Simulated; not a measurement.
The calculation used DFT PBE, scalar-relativistic, plane waves, PAW. All cells share a 420 eV cutoff and Γ-centred k meshes spaced at most about 0.3 Å⁻¹ (2π included). No spin polarisation.

Temperature and zero-point effects are left out.

Compare these two cells of Al₂GaP₃, each relaxed at this level.

A.

```
CELL_PARAMETERS angstrom
-1.94808 5.84212 2.75309
1.94808 -5.84212 2.75309
1.94808 5.84212 -2.75309
ATOMIC_POSITIONS crystal
Al 0.66669 0.99995 0.66674
Al 0.33320 0.99995 0.33326
Ga 0.99988 0.99988 0.00000
P 0.74896 0.24896 0.50000
P 0.08372 0.25063 0.83309
P 0.41755 0.25063 0.16691
```

B.

```
CELL_PARAMETERS angstrom
3.88588 0.00000 0.00000
-1.94294 3.36527 0.00000
0.00000 0.00000 19.16456
ATOMIC_POSITIONS crystal
Al 0.33333 0.66667 0.00002
Al 0.33333 0.66667 0.66649
Al 0.66667 0.33333 0.16649
Al 0.66667 0.33333 0.50002
Ga 0.33333 0.66667 0.33366
Ga 0.66667 0.33333 0.83366
P 0.33333 0.66667 0.12487
P 0.33333 0.66667 0.45862
P 0.33333 0.66667 0.79133
P 0.66667 0.33333 0.29133
P 0.66667 0.33333 0.62487
P 0.66667 0.33333 0.95862
```

Question: Which form is favoured at zero pressure, and by what margin per atom?

Answer: A is lower, by 5 meV/atom. A has Al and Ga ordered on zinc blende sites, space group Imm2 (No. 44), 20.9 Å³/atom and a gap of 1.65 eV on its mesh; B has Al and Ga ordered on wurtzite sites, space group P6_3mc (No. 186), 20.9 Å³/atom and a gap of 1.52 eV. Counting P atoms around Al and Ga (those within 1.25 times the shortest such distance or 1.15 times the sum of covalent radii, 1.27 where that leaves under three), A and B both have Al 4, Ga 4. Both come from invented guesses. Checks on B: no imaginary mode on a 2×2×1 q mesh.

Kohn–Sham gaps at this level usually fall short of measured ones. Cells relaxed within their symmetry can be saddle points.
